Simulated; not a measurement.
Level of theory: DFT PBE, scalar-relativistic, plane waves, PAW. All cells share a 420 eV cutoff and Γ-centred k meshes spaced about 0.3 Å⁻¹ or finer (0.25 for metals, 2π included). No spin polarisation in the final relaxations.

Temperature and zero-point effects are left out. All come from trial cells, and lower structures may exist.

Task: Which of these relaxed structures of HfIn₄SiO₆ is the lowest in energy?
A.

```xyz
12
Lattice="3.2303 -5.5777 0.0000 3.2303 5.5777 0.0000 -1.5390 0.0000 6.3087" Properties=species:S:1:pos:R:3 pbc="T T T"
Hf    0.6435    0.0000    0.0575
In    4.1037   -1.7301    0.0516
In    4.1037    1.7301    0.0516
In    1.7249   -1.8121    3.0533
In    1.7249    1.8121    3.0533
Si    4.8344    0.0000    2.8088
O     4.0111   -1.3765    2.4039
O     4.0111    1.3765    2.4039
O    -0.2667    0.0000    1.8610
O     5.2559    0.0000    4.3880
O     1.7387   -1.5806    0.4691
O     1.7387    1.5806    0.4691
```

B.

```xyz
12
Lattice="5.2774 0.0000 0.0000 -2.6387 4.5704 0.0000 0.0000 0.0000 10.5590" Properties=species:S:1:pos:R:3 pbc="T T T"
Hf    0.0000    0.0000    0.0000
In    0.0000    3.0469    3.2148
In    0.0000    3.0469    7.3442
In    2.6387    1.5235    8.3331
In    2.6387    1.5235    2.2260
Si    0.0000    3.0469    0.0000
O     0.6361    1.6985    9.5001
O     1.4858    3.1703    1.0589
O     0.8498    4.2720    9.5001
O    -0.6361    1.6985    1.0589
O    -1.4858    3.1703    9.5001
O    -0.8498    4.2720    1.0589
```

Result: B. It has space group P312 (No. 149); the next, A, with space group Cm (No. 8), lies 15 meV/atom higher. Counting O atoms around Hf, In and Si (those within 1.25 times the shortest such distance or 1.15 times the sum of covalent radii; a plus sign parts nearer from farther groups; the shortest distance is added where it is long for a bond; a slash parts the counts of unlike sites), the lowest has Hf 6, In 3/3 from 2.6 Å, Si 6 and the next has Hf 4, In 3/3+1, Si 4.

Weakly bound directions are ill-defined at this level, which has no dispersion term (P312), and this can change margins and order among such cells. These runs have no spin–orbit coupling, which can matter for Hf. With atoms moved at random, P312 (by 11 meV/atom) and Cm (by 36 meV/atom) fell into a lower structure. Some structure types and database cells were kept out of the candidates from the start, so a known form may be missing.

Wall time of the runs with 12 atoms in the input, where recorded: PBE single point (2 runs), 3.6 to 5.9 s each; PBE cell relaxation (2 runs), 43 to 64 s each. They ran on 5 threads of Intel Xeon Platinum 8488C (Sapphire Rapids). Launch command: `dft run input.yaml --threads 5 --pin off --max-ram 17920MiB --backend cpu --events-out ev --progress --plain --runs-dir out`. Each time covers all that its run computed. The hosts were shared, so the times are rough. The program was a development build.
